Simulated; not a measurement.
# linear Te chain: period, moment and channels by functional

Aim: how far do the period, the moment and the conductance of the linear Te chain depend on the functional, the datasets and spin-orbit coupling, and at what cost?

Main program and level: unnamed code; DFT PBE, plane waves, PAW; relaxation of a chain's period, in the first sound run; inputs show where later runs differ.

Most raw output is cut from this account.

**1. Set-up**

The cell holds 1 atom: 1 Te. Cell: a = 7.500 Å, b = 7.500 Å, c = 2.567 Å, α = 90.0°, β = 90.0°, γ = 90.0°. Vacuum lies along a and b. The structure's axis is c.

**2. Relaxation of atoms and period, level PBE, cutoff 420 eV**

Band widths follow the bond lengths, so the chain is relaxed first. The atoms and the third cell vector are free; the box across stays fixed as vacuum. Moments are seeded so that a magnetic state can form if it lies lower. A Fermi-Dirac smearing is set since the result may be a metal. The pressure printed is a third of the stress's trace over the whole box, vacuum included; only the stress along the axis is relaxed.

input.yaml reads:

```yaml
crystal:
  lattice:
    - [7.5, 0.0, 0.0]
    - [0.0, 7.5, 0.0]
    - [0.0, 0.0, 2.5668]
  atoms:
    - { symbol: Te, position: [0.5, 0.5, 0.0], spin: 0.3 }
magnetization:
  spin_polarized: true
kpoints:
  mp_grid: { grid: [1, 1, 32] }
scf:
  occupations: { method: fermi_dirac, width: 0.05 }
hamiltonian:
  xc: pbe
relax:
  cell: { fix: [a, b, alpha, beta, gamma] }
  max_steps: 60
```

Run with:

```sh
$ dft run input.yaml --threads 4 --pin off --max-ram 8192MiB --backend cpu --events-out ev --progress --plain --runs-dir out
```

It took 5.9 s on 4 threads of Arm Neoverse V2, shared host; peak memory 0.41 GiB.

The steps of the relaxation:

| step | energy less that of the first step (eV) | largest force component (eV/Å) | pressure (GPa) | volume (Å³) |
| --- | --- | --- | --- | --- |
| 1 | 0.0000 | 0.0000 | 2.47 | 144.38 |
| 2 | -0.1853 | 0.0000 | 0.70 | 151.42 |
| 3 | -0.2015 | 0.0000 | 0.28 | 153.75 |
| 4 | -0.2032 | 0.0000 | 0.12 | 154.83 |
| 5* | -0.2036 | 0.0000 | 0.12 | 154.83 |

Relaxation steps marked * repeat the geometry before them on a plane-wave basis chosen anew for their cell, so energy and pressure can jump there.

| cell as run | before | after | change |
| --- | --- | --- | --- |
| c (Å) | 2.567 | 2.753 | +7.2 % |

The relaxed structure:

```xyz
1
Lattice="7.5000 0.0000 0.0000 0.0000 7.5000 0.0000 0.0000 0.0000 2.7525" Properties=species:S:1:pos:R:3
Te    3.7500    3.7500    0.0000
```

Numbers from this step:

```
energy at zero smearing    : -6979.3022 eV
cell length along the wire : 2.753 Å
```

The cell's length comes to 2.753 Å with no moment.

**3. The perfect wire, level PBE, cutoff 420 eV**

This step: DFT PBE, plane waves, PAW; channels and complex bands of a perfect chain.

At the relaxed period the Bloch states of the perfect chain are found at each energy: those that move forward count the open channels, and those that decay describe how a disturbance dies away inside the wire itself. An energy step of 0.035 eV is under the 0.039 eV that the program asks for its thermal average at 300 K.

input.yaml reads:

```yaml
crystal:
  lattice:
    - [7.5, 0.0, 0.0]
    - [0.0, 7.5, 0.0]
    - [0.0, 0.0, 2.7525237818]
  atoms:
    - { symbol: Te, position: [0.5, 0.5, 0.0] }
kpoints:
  mp_grid: { grid: [1, 1, 30] }
  band_path: { path: ["Γ", Z], npoints: 60 }
scf:
  occupations: { method: fermi_dirac, width: 0.05 }
hamiltonian:
  xc: pbe
output:
  transmission:
    e_range: [-2, 2]
    de: 0.035
    kmesh: [1, 1]
    reduced_basis: true
    leads: [[0, 0]]
  dos: { projected: true, e_range: [-6, 4] }
  write_potential: true
  write_density: true
  volumetric_format: npy
  elf: true
```

Wall time 8.2 s (4 threads); peak memory 0.46 GiB; 29 s of CPU time.

Numbers from this step:

```yaml
energy_at_zero_smearing: -6979.3061 eV
channels_at_the_energy_nearest_the_fermi_level_one_spin: 3
conductance_of_the_lead_as_this_run_defines_it: 3.000 G₀
band_gap: 0 eV
```

Open channels of the lead, one spin against energy, zero at the Fermi level:

| energy (eV) | open channels of the lead, one spin |
| --- | --- |
| -2.000 | 3 |
| -1.790 | 3 |
| -1.615 | 3 |
| -1.405 | 3 |
| -1.195 | 3 |
| -0.985 | 3 |
| -0.810 | 3 |
| -0.600 | 3 |
| -0.390 | 3 |
| -0.215 | 3 |
| -0.005 | 3 |
| 0.205 | 3 |
| 0.415 | 3 |
| 0.590 | 3 |
| 0.800 | 1 |
| 1.010 | 1 |
| 1.185 | 1 |
| 1.395 | 1 |
| 1.605 | 1 |
| 1.815 | 1 |

The slowest values at each energy, most degenerate partners merged, listed up to 1.5 1/Å. Table of Im kz of the slowest decaying states by energy, zero at the Fermi level:

| energy (eV) | decay 1 (Å⁻¹) | decay 2 (Å⁻¹) | decay 3 (Å⁻¹) | decay 4 (Å⁻¹) |
| --- | --- | --- | --- | --- |
| -2.0000 | 1.22 | 1.37 | 1.50 | 1.50 |
| -1.7550 | 1.20 | 1.35 | 1.47 | 1.48 |
| -1.5100 | 1.17 | 1.33 | 1.45 | 1.46 |
| -1.2650 | 1.14 | 1.30 | 1.43 | 1.44 |
| -0.9850 | 1.11 | 1.27 | 1.40 | 1.41 |
| -0.7400 | 1.08 | 1.25 | 1.38 | 1.39 |
| -0.4950 | 1.05 | 1.22 | 1.35 | 1.37 |
| -0.2500 | 1.01 | 1.19 | 1.33 | 1.35 |
| -0.0050 | 0.981 | 1.16 | 1.30 | 1.33 |
| 0.2400 | 0.947 | 1.14 | 1.27 | 1.30 |
| 0.4850 | 0.912 | 1.11 | 1.25 | 1.28 |
| 0.7650 | 0.869 | 1.07 | 1.22 | 1.25 |
| 1.0100 | 0.134 | 0.831 | 1.04 | 1.19 |
| 1.2550 | 0.186 | 0.790 | 1.01 | 1.16 |
| 1.5000 | 0.220 | 0.747 | 0.976 | 1.13 |
| 1.7450 | 0.245 | 0.702 | 0.941 | 1.10 |

Electronic bands along the path, in eV, zero at the Fermi level:

| point | band 7 | band 8 | band 9 | band 10 | band 11 | band 12 |
| --- | --- | --- | --- | --- | --- | --- |
| Γ | -2.37 | -2.37 | 3.58 | 5.05 | 6.17 | 6.89 |
| halfway | -1.19 | -1.19 | 0.28 | 4.81 | 6.26 | 7.35 |
| Z | -5.18 | 0.78 | 0.78 | 6.14 | 6.14 | 8.42 |

Valence density in the ca plane at fractional y = 0.500, with atoms of Te within 0.2 Å of it. It is the smooth field of the valence electrons, not physical close to the nuclei.

Ten steps, logarithmic in the rise over the least value, from '_' (0 e/Å³) to '@' (17 e/Å³), each cell a mean:
```
____________________________
____________________________
____________________________
____________________________
____________________________
____________________________
____________________________
::..........______..........
----::::::..........::::::--
**++==----::::..::::----==++
@@%%##++----::::::----++##%%
@@@@%%**==--::::::--==**%%@@
@@@@%%**==--::::::--==**%%@@
####**==--::::::::::--==**##
==----::::::......::::::----
::::::..................::::
........______________......
____________________________
____________________________
____________________________
____________________________
____________________________
____________________________
____________________________
```
Columns run along c (2.8 Å), rows up along a (7.5 Å). Atoms in or near the plane, at fractional coordinates: Te at (0.00, 0.50).

Electrostatic potential energy in the ca plane at fractional y = 0.500, with atoms of Te within 0.2 Å of it. With pseudopotentials it is smooth inside the atoms' cores, unlike the true potential.

Values in eV, 24 rows by 14 columns, each cell a mean:
```
  3   3   3   3   3   3   3   3   3   3   3   3   3   3
  3   3   3   3   3   3   3   3   3   3   3   3   3   3
  3   3   3   3   3   3   3   3   3   3   3   3   3   3
  3   3   3   3   3   3   3   3   3   3   3   3   3   3
  3   3   3   3   3   3   3   3   3   3   3   3   3   3
  2   2   2   2   2   2   3   3   3   2   2   2   2   2
  1   1   1   1   2   2   2   2   2   2   2   1   1   1
 -4  -4  -3  -2  -1   0   1   1   1   0  -1  -2  -3  -4
-17 -16 -14 -10  -5  -2  -1   0  -1  -2  -5 -10 -14 -16
 -9 -12 -18 -21 -16  -8  -4  -3  -4  -8 -16 -21 -18 -12
 26  26  10 -13 -22 -16  -7  -6  -7 -16 -22 -13  10  26
 29  29  29  -1 -22 -20 -10  -7 -10 -20 -22  -1  29  29
 29  29  21  -8 -22 -18  -8  -6  -8 -18 -22  -8  21  29
  6   3 -10 -20 -20 -11  -5  -4  -5 -11 -20 -20 -10   3
-20 -20 -19 -15  -8  -4  -2  -1  -2  -4  -8 -15 -19 -20
 -8  -8  -6  -4  -2   0   0   1   0   0  -2  -4  -6  -8
 -1  -1   0   0   1   1   2   2   2   1   1   0   0  -1
  2   2   2   2   2   2   2   2   2   2   2   2   2   2
  2   2   2   3   3   3   3   3   3   3   3   3   2   2
  3   3   3   3   3   3   3   3   3   3   3   3   3   3
  3   3   3   3   3   3   3   3   3   3   3   3   3   3
  3   3   3   3   3   3   3   3   3   3   3   3   3   3
  3   3   3   3   3   3   3   3   3   3   3   3   3   3
  3   3   3   3   3   3   3   3   3   3   3   3   3   3
```
Columns run along c (2.8 Å; values clipped at the 3rd and 97th percentile), rows up along a (7.5 Å). Atoms in or near the plane, at fractional coordinates: Te at (0.00, 0.50).

ELF in the ca plane at fractional y = 0.500, with atoms of Te within 0.2 Å of it. It is the smooth field of the valence electrons, not physical close to the nuclei.

Values, 24 rows by 14 columns, each cell a mean:
```
0.00 0.00 0.00 0.00 0.00 0.00 0.00 0.00 0.00 0.00 0.00 0.00 0.00 0.00
0.01 0.01 0.01 0.01 0.00 0.00 0.00 0.00 0.00 0.00 0.00 0.01 0.01 0.01
0.06 0.06 0.05 0.03 0.02 0.01 0.01 0.01 0.01 0.01 0.02 0.03 0.05 0.06
0.18 0.17 0.14 0.10 0.07 0.04 0.03 0.03 0.03 0.04 0.07 0.10 0.14 0.17
0.37 0.35 0.30 0.23 0.15 0.09 0.06 0.06 0.06 0.09 0.15 0.23 0.30 0.35
0.60 0.58 0.52 0.43 0.31 0.20 0.13 0.11 0.13 0.20 0.31 0.43 0.52 0.58
0.73 0.72 0.68 0.60 0.47 0.33 0.22 0.19 0.22 0.33 0.47 0.60 0.68 0.72
0.74 0.74 0.73 0.70 0.61 0.47 0.34 0.29 0.34 0.47 0.61 0.70 0.73 0.74
0.58 0.59 0.60 0.61 0.61 0.54 0.43 0.37 0.43 0.54 0.61 0.61 0.60 0.59
0.34 0.37 0.44 0.49 0.51 0.52 0.48 0.44 0.48 0.52 0.51 0.49 0.44 0.37
0.05 0.07 0.17 0.34 0.44 0.46 0.48 0.48 0.48 0.46 0.44 0.34 0.17 0.07
0.22 0.01 0.05 0.23 0.41 0.44 0.46 0.48 0.46 0.44 0.41 0.23 0.05 0.01
0.02 0.03 0.10 0.29 0.43 0.45 0.47 0.48 0.47 0.45 0.43 0.29 0.10 0.03
0.20 0.24 0.34 0.44 0.48 0.49 0.48 0.46 0.48 0.49 0.48 0.44 0.34 0.24
0.52 0.53 0.55 0.56 0.58 0.55 0.46 0.40 0.46 0.55 0.58 0.56 0.55 0.53
0.69 0.69 0.69 0.68 0.63 0.50 0.37 0.32 0.37 0.50 0.63 0.68 0.69 0.69
0.76 0.75 0.72 0.66 0.54 0.39 0.27 0.23 0.27 0.39 0.54 0.66 0.72 0.75
0.65 0.63 0.58 0.49 0.36 0.24 0.16 0.13 0.16 0.24 0.36 0.49 0.58 0.63
0.46 0.44 0.39 0.30 0.21 0.13 0.09 0.08 0.09 0.13 0.21 0.30 0.39 0.44
0.23 0.22 0.18 0.13 0.09 0.06 0.04 0.03 0.04 0.06 0.09 0.13 0.18 0.22
0.09 0.09 0.07 0.05 0.03 0.02 0.02 0.01 0.02 0.02 0.03 0.05 0.07 0.09
0.02 0.02 0.02 0.01 0.01 0.01 0.00 0.00 0.00 0.01 0.01 0.01 0.02 0.02
0.00 0.00 0.00 0.00 0.00 0.00 0.00 0.00 0.00 0.00 0.00 0.00 0.00 0.00
0.00 0.00 0.00 0.00 0.00 0.00 0.00 0.00 0.00 0.00 0.00 0.00 0.00 0.00
```
Columns run along c (2.8 Å), rows up along a (7.5 Å). Atoms in or near the plane, at fractional coordinates: Te at (0.00, 0.50).

By hand: the program gives 4.1323 × 10^14 S/m² over the cell's cross-section of 56.25 Å² = 5.625 × 10^-19 m², so one cell conducts 2.324 × 10^-4 S. Divided by G0 = 2e²/h = 7.748 × 10^-5 S this is 3.00 G0, a resistance of 4.30 kΩ.

At the computed energy nearest the Fermi level there are 3 channels a spin, and the thermal average gives 3.00 G₀.

**4. The relaxed wire**

This step: DFT LDA, plane waves, PAW; relaxation of a chain's period.

The relaxation is repeated under another functional. LDA has no gradient terms and tends to overbind, so it marks the short end of the likely bond lengths.

input.yaml reads:

```yaml
crystal:
  lattice:
    - [7.5, 0.0, 0.0]
    - [0.0, 7.5, 0.0]
    - [0.0, 0.0, 2.5668]
  atoms:
    - { symbol: Te, position: [0.5, 0.5, 0.0], spin: 0.3 }
magnetization:
  spin_polarized: true
kpoints:
  mp_grid: { grid: [1, 1, 32] }
scf:
  occupations: { method: fermi_dirac, width: 0.05 }
hamiltonian:
  xc: lda
relax:
  cell: { fix: [a, b, alpha, beta, gamma] }
  max_steps: 60
```

Wall time 5.2 s (4 threads); peak memory 0.39 GiB.

Step by step:

| step | energy less that of the first step (eV) | largest force component (eV/Å) | pressure (GPa) | volume (Å³) |
| --- | --- | --- | --- | --- |
| 1 | 0.0000 | 0.0000 | 1.96 | 144.38 |
| 2 | -0.1231 | 0.0000 | 0.26 | 151.42 |
| 3 | -0.1242 | 0.0000 | 0.14 | 152.08 |
| 4 | -0.1243 | 0.0000 | 0.11 | 152.31 |
| 5* | -0.1247 | 0.0000 | 0.10 | 152.31 |

Relaxation steps marked * repeat the geometry before them on a plane-wave basis chosen anew for their cell, so energy and pressure can jump there.

| cell as run | before | after | change |
| --- | --- | --- | --- |
| c (Å) | 2.567 | 2.708 | +5.5 % |

The relaxed structure:

```
Te
1.0
     7.50000    0.00000    0.00000
     0.00000    7.50000    0.00000
     0.00000    0.00000    2.70765
Te
1
Direct
  0.50000 0.50000 0.00000
```

The cell's length comes to 2.708 Å, -1.6 % against the first run, with no moment.

The cell grew by 5.5 % in its periodic edges.

**5. The wire at its relaxed period, level LDA, cutoff 420 eV**

This step: DFT LDA, plane waves, PAW; channels and complex bands of a perfect chain.

The channels are counted again under LDA, at the period that it gave.

input.yaml reads:

```yaml
crystal:
  lattice:
    - [7.5, 0.0, 0.0]
    - [0.0, 7.5, 0.0]
    - [0.0, 0.0, 2.7076485107]
  atoms:
    - { symbol: Te, position: [0.5, 0.5, 0.0] }
kpoints:
  mp_grid: { grid: [1, 1, 30] }
  band_path: { path: ["Γ", Z], npoints: 60 }
scf:
  occupations: { method: fermi_dirac, width: 0.05 }
hamiltonian:
  xc: lda
output:
  transmission:
    e_range: [-2, 2]
    de: 0.035
    kmesh: [1, 1]
    reduced_basis: true
    leads: [[0, 0]]
  dos: { projected: true, e_range: [-6, 4] }
```

Elapsed: 8.1 s, on 4 threads; peak memory 0.45 GiB.

The open channels of the lead, one spin by energy, zero at the Fermi level:

energy (eV), open channels of the lead, one spin and a bar from the least value:
```
   -2.000       3.00 ##############################
   -1.790       3.00 ##############################
   -1.615       3.00 ##############################
   -1.405       3.00 ##############################
   -1.195       3.00 ##############################
   -0.985       3.00 ##############################
   -0.810       3.00 ##############################
   -0.600       3.00 ##############################
   -0.390       3.00 ##############################
   -0.215       3.00 ##############################
   -0.005       3.00 ##############################
    0.205       3.00 ##############################
    0.415       3.00 ##############################
    0.590       3.00 ##############################
    0.800       3.00 ##############################
    1.010       1.00 
    1.185       1.00 
    1.395       1.00 
    1.605       1.00 
    1.815       1.00
```

At the computed energy nearest the Fermi level there are 3 channels a spin, and the thermal average gives 3.00 G₀.

**6. Relaxing the period, cutoff 500 eV**

This step: DFT r2SCAN, plane waves, PAW; relaxation of a chain's period.

The relaxation is repeated under another functional. r2SCAN also reads the kinetic-energy density; it often gives larger moments and wider gaps than PBE, at a higher cost. Against the first PBE run of this kind, the cutoff is 500 eV against 420.

input.yaml reads:

```yaml
crystal:
  lattice:
    - [7.5, 0.0, 0.0]
    - [0.0, 7.5, 0.0]
    - [0.0, 0.0, 2.5668]
  atoms:
    - { symbol: Te, position: [0.5, 0.5, 0.0], spin: 0.3 }
magnetization:
  spin_polarized: true
kpoints:
  mp_grid: { grid: [1, 1, 32] }
scf:
  occupations: { method: fermi_dirac, width: 0.05 }
hamiltonian:
  xc: r2scan
relax:
  cell: { fix: [a, b, alpha, beta, gamma] }
  max_steps: 60
```

Wall time 20 s (4 threads); peak memory 0.73 GiB; 76 s of CPU time.

Step by step:

| step | energy less that of the first step (eV) | largest force component (eV/Å) | pressure (GPa) | volume (Å³) |
| --- | --- | --- | --- | --- |
| 1 | 0.0000 | 0.0000 | 2.32 | 144.38 |
| 2 | -0.1712 | 0.0000 | 0.57 | 151.42 |
| 3 | -0.1817 | 0.0000 | 0.21 | 153.34 |
| 4 | -0.1825 | 0.0000 | 0.09 | 154.07 |
| 5* | -0.1829 | 0.0000 | 0.09 | 154.07 |

Relaxation steps marked * repeat the geometry before them on a plane-wave basis chosen anew for their cell, so energy and pressure can jump there.

| cell as run | before | after | change |
| --- | --- | --- | --- |
| c (Å) | 2.567 | 2.739 | +6.7 % |

The relaxed structure:

```xyz
1
Lattice="7.5000 0.0000 0.0000 0.0000 7.5000 0.0000 0.0000 0.0000 2.7390" Properties=species:S:1:pos:R:3
Te    3.7500    3.7500    0.0000
```

The cell's length comes to 2.739 Å, -0.5 % against the first run, with no moment.

The cell grew by 6.7 % in its periodic edges.

**7. The perfect wire, level r2SCAN, cutoff 500 eV**

This step: DFT r2SCAN, plane waves, PAW; channels and complex bands of a perfect chain.

The channels are counted again under r2SCAN, at the period that it gave. Its window is narrower, to save time.

input.yaml reads:

```yaml
crystal:
  lattice:
    - [7.5, 0.0, 0.0]
    - [0.0, 7.5, 0.0]
    - [0.0, 0.0, 2.7390150837]
  atoms:
    - { symbol: Te, position: [0.5, 0.5, 0.0] }
kpoints:
  mp_grid: { grid: [1, 1, 30] }
  band_path: { path: ["Γ", Z], npoints: 60 }
scf:
  occupations: { method: fermi_dirac, width: 0.05 }
hamiltonian:
  xc: r2scan
output:
  transmission:
    e_range: [-0.7, 0.7]
    de: 0.035
    kmesh: [1, 1]
    reduced_basis: true
    leads: [[0, 0]]
  dos: { projected: true, e_range: [-6, 4] }
```

Wall time 7.9 s (4 threads); peak memory 0.72 GiB; 28 s of CPU time.

The open channels of the lead, one spin stays at 3 for energy from -0.7 to 0.7 eV.

At the computed energy nearest the Fermi level there are 3 channels a spin, and the thermal average gives 3.00 G₀.

**8. Relaxing the period**

This step: DFT RPBE, plane waves, PAW; relaxation of a chain's period.

The relaxation is repeated under another functional. RPBE strengthens the exchange enhancement and tends to longer, weaker bonds than PBE.

input.yaml reads:

```yaml
crystal:
  lattice:
    - [7.5, 0.0, 0.0]
    - [0.0, 7.5, 0.0]
    - [0.0, 0.0, 2.5668]
  atoms:
    - { symbol: Te, position: [0.5, 0.5, 0.0], spin: 0.3 }
magnetization:
  spin_polarized: true
kpoints:
  mp_grid: { grid: [1, 1, 32] }
scf:
  occupations: { method: fermi_dirac, width: 0.05 }
hamiltonian:
  xc: rpbe
relax:
  cell: { fix: [a, b, alpha, beta, gamma] }
  max_steps: 60
```

The job ended after 6.3 s (4 threads; peak memory 0.42 GiB; 23 s of CPU time).

The steps of the relaxation:

| step | energy less that of the first step (eV) | largest force component (eV/Å) | pressure (GPa) | volume (Å³) |
| --- | --- | --- | --- | --- |
| 1 | 0.0000 | 0.0000 | 2.64 | 144.38 |
| 2 | -0.2061 | 0.0000 | 0.85 | 151.42 |
| 3 | -0.2314 | 0.0000 | 0.34 | 154.31 |
| 4 | -0.2346 | 0.0000 | 0.12 | 155.88 |
| 5* | -0.2350 | 0.0000 | 0.12 | 155.88 |

Relaxation steps marked * repeat the geometry before them on a plane-wave basis chosen anew for their cell, so energy and pressure can jump there.

| cell as run | before | after | change |
| --- | --- | --- | --- |
| c (Å) | 2.567 | 2.771 | +8.0 % |

Final coordinates:

```cif
data_structure
_symmetry_space_group_name_H-M 'P 1'
_symmetry_Int_Tables_number 1
_cell_length_a 7.5000
_cell_length_b 7.5000
_cell_length_c 2.7713
_cell_angle_alpha 90.000
_cell_angle_beta 90.000
_cell_angle_gamma 90.000
_cell_volume 155.88
loop_
_atom_site_label
_atom_site_type_symbol
_atom_site_fract_x
_atom_site_fract_y
_atom_site_fract_z
_atom_site_occupancy
Te1 Te 0.50000 0.50000 0.00000 1
```

The cell's length comes to 2.771 Å, +0.7 % against the first run, with no moment.

The cell grew by 8.0 % in its periodic edges.

**9. The wire at its relaxed period, level RPBE, cutoff 420 eV**

This step: DFT RPBE, plane waves, PAW; channels and complex bands of a perfect chain.

The channels are counted again under RPBE, at the period that it gave.

input.yaml reads:

```yaml
crystal:
  lattice:
    - [7.5, 0.0, 0.0]
    - [0.0, 7.5, 0.0]
    - [0.0, 0.0, 2.7712816456]
  atoms:
    - { symbol: Te, position: [0.5, 0.5, 0.0] }
kpoints:
  mp_grid: { grid: [1, 1, 29] }
  band_path: { path: ["Γ", Z], npoints: 60 }
scf:
  occupations: { method: fermi_dirac, width: 0.05 }
hamiltonian:
  xc: rpbe
output:
  transmission:
    e_range: [-2, 2]
    de: 0.035
    kmesh: [1, 1]
    reduced_basis: true
    leads: [[0, 0]]
  dos: { projected: true, e_range: [-6, 4] }
```

It took 8.6 s on 4 threads; peak memory 0.46 GiB.

At the computed energy nearest the Fermi level there are 3 channels a spin, and the thermal average gives 3.00 G₀.

(Part 1 of 2 ends here.)

[Logs are printed without paths, hosts, clocks, repeated set-up lines and the standing remarks that a program may print on its own settings, such as how far it seeks lower states.]

[Hosts, paths, dates, database ids (printed as entryN), source tags and the programs' standing remarks are cut or masked in the printed files.]
